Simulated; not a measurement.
# What strain does to LuAlN2 (ordering on rocksalt)

LuAlN2 as one 4-atom ordering (P4/mmm) on the rocksalt lattice, relaxed with r2SCAN in a PAW code. It is tetragonal, P4/mmm (No. 123); a = 3.171 Å, c = 4.478 Å in the conventional setting, 11.26 Å³ an atom. Al has 6 N at 2.24 Å; N has 2 Al at 2.24 Å and 4 Lu at 2.24 Å; Lu has 6 N at 2.24 Å; N has 2 Lu at 2.24 Å and 4 Al at 2.24 Å.

The axes x, y and z are those of this cell:
```xyz
4
Lattice="3.1709 0.0000 0.0000 0.0000 3.1709 0.0000 0.0000 0.0000 4.4783" Properties=species:S:1:pos:R:3 pbc="T T T"
Al    0.0000    0.0000    0.0000
N     0.0000    0.0000    2.2391
Lu    1.5855    1.5855    2.2391
N     1.5855    1.5855    0.0000
```

Unstrained: PBE gives a direct gap of 0.545 eV at Γ. r2SCAN gives a direct gap of 0.953 eV at Γ. The HSE06 gap is direct at Γ: 1.772 eV. Meshes: PBE 8×8×6, r2SCAN 8×8×6, HSE06 6×6×4. Strains are changes of length per length. After each strain the atoms were relaxed again with r2SCAN within the symmetry that the strain leaves, so tilts or polar shifts that break it weren't tested; points keep the names that they have in the unstrained zone. Values at 0 K without nuclear motion; spin polarisation is off, and the phase may be a hypothetical one.

Changes of the least gap in eV (an overlap counts as a negative gap):
```csv
strain,volume change (%),space group,PBE,r2SCAN,HSE06,"energy rise, r2SCAN (meV/atom)"
isotropic -3.41 % on every length,-9.9,P4/mmm,-0.542,-0.568,–,84.1
"epitaxial -3.54 % in the xy plane, free normal strain +2.16 %",-4.9,P4/mmm,-0.419,-0.439,–,44.3
```

Isotropic -3.41 % on every length. PBE: gap 0.54 before, 0 after (eV); it has closed. r2SCAN: the gap goes from 0.953 to 0.385 eV (-0.568 eV); with r2SCAN the top three valence levels at Γ, grouped 2+1 from the top over 163 meV, become 2+1 over 200 meV. Stress change with r2SCAN, compression positive: xx +26.30, yy +26.30, zz +26.82 GPa. For r2SCAN, dE_g/d ln V = 5.5 eV over this step.

Epitaxial -3.54 % in the xy plane, free normal strain +2.16 %. r2SCAN: the gap goes from 0.953 to 0.514 eV (-0.439 eV); with r2SCAN the top three valence levels at Γ, grouped 2+1 from the top over 163 meV, become 2+1 over 623 meV. Stress change with r2SCAN, compression positive: xx +19.35, yy +19.35, zz +0.02 GPa.

The runs are scalar-relativistic, without spin-orbit coupling.

The meshes of the hybrids are coarse, so their gaps aren't converged to the digits shown.

The splittings at Γ are without spin-orbit coupling, which regroups them where it is of like size or larger.

Wall-clock times with 4 atoms in the input: PBE single point (2 runs), 1.5 to 1.6 s each on 4 threads; PBE band structure, 2.9 s on 2 threads; r2SCAN single point (3 runs), 3.1 to 5.7 s each on 2 to 4 threads; PBE relaxation, 6.5 s on 2 threads; r2SCAN relaxation, 16 s on 2 threads; HSE06 single point, 71 s on 2 threads. They ran on Arm Neoverse V2 (where recorded). Launch command of the longest: `dft run input.yaml --threads 2 --pin off --max-ram 2211MiB --backend cpu --events-out ev --progress --plain --runs-dir out`. The times give a sense of scale, and aren't a controlled comparison. Some hosts were shared with other jobs. The program was a development build.
